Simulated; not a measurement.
**Gradients around a point defect in BN with oxygen replacing N**

Defect: oxygen replacing N, cell charge +1, 54 atoms; a supercell of BN (zinc blende type, F-43m) built from a COD entry, with the ions relaxed around the defect (PBE).

```cif
data_B27N26O
_symmetry_space_group_name_H-M 'F-43m'
_symmetry_Int_Tables_number 216
_cell_length_a 10.8450
_cell_length_b 10.8450
_cell_length_c 10.8450
_cell_angle_alpha 90.000
_cell_angle_beta 90.000
_cell_angle_gamma 90.000
loop_
_atom_site_label
_atom_site_type_symbol
_atom_site_symmetry_multiplicity
_atom_site_Wyckoff_symbol
_atom_site_fract_x
_atom_site_fract_y
_atom_site_fract_z
B1 B 16 e 0.4124 0.0876 0.4124
B3 B 24 g 0.7500 0.0840 0.7500
B5 B 48 h 0.7507 0.9169 0.5831
B14 B 4 d 0.7500 0.7500 0.7500
B18 B 16 e 0.0832 0.5832 0.9168
O O 4 a 0.5000 0.0000 0.5000
N29 N 48 h 0.6663 0.0001 0.6663
N32 N 16 e 0.8334 0.8334 0.6666
N36 N 16 e 0.1667 0.6667 0.8333
N42 N 24 f 0.0000 0.6666 0.0000
```

One atom of each set is listed; the run and its k-mesh use a cell of 54 atoms with edges of 7.67, 7.67, 7.67 Å.

All values are calculated (DFT, r2SCAN, plane waves and PAW, scalar-relativistic, 500 eV cutoff, Γ-centred 3×3×3 k-points, Fermi–Dirac smearing 0.01 eV, cell charge +1), not measured.

C_Q = eQV_zz/h, which is 24.18 MHz for Q = 1 b and V_zz = 10²¹ V/m²; η = (V_xx − V_yy)/V_zz.

Moments used: Q(17O) = -25.58 mb; Q(11B) = 40.59 mb; Q(14N) = 20.44 mb.

(1) List the sites by distance from the defect with their parameters.

Results:

(1) The run is not spin-polarised.

```csv
site,atoms alike,distance (Å),to the next image (Å),V_zz (10²¹ V/m²),η,C_Q (MHz)
O,1,0.00,7.67,0.00,–,0
B1,4,1.64,6.40,2.06,0.00,2.02
N29,12,2.55,5.12,0.46,0.86,0.228
B5,12,3.00,5.34,-0.14,0.96,-0.138
N42,6,3.62,5.72,0.055,0.81,0.027
B3,6,3.94,3.94,-0.16,0.88,-0.158
N32,4,4.43,4.43,-0.14,0.00,-0.071
N36,4,4.43,4.43,-0.094,0.00,-0.046
B14,1,4.70,4.70,0.00,–,0
B18,4,4.70,4.70,0.051,0.00,0.050
```

In the pure host every site is cubic and has no gradient, so all of these come from the defect and its images.

The impurity has 4 B at 1.64 Å.

The defect repeats with the cell of 54 atoms, so it feels its images. B3, N32, N36, B14 and B18 lie about as near to a second image as to the first, so V_zz and η there (zeros too) aren't those beside a lone defect. The relaxation keeps the site symmetry -43m of the start, so the impurity can't leave its site; a start off the site could end lower. A uniform background compensates the cell's charge. Where η is near 1 the sign of V_zz means little.

Hardware: 1 thread of Arm Neoverse V1 (aarch64; 8 cores open to the job, memory cap 3.0 GiB, no GPU), a shared host with a load of 0.6 a core. Wall time 80 s, CPU time 80 s, peak memory 1.4 GiB.
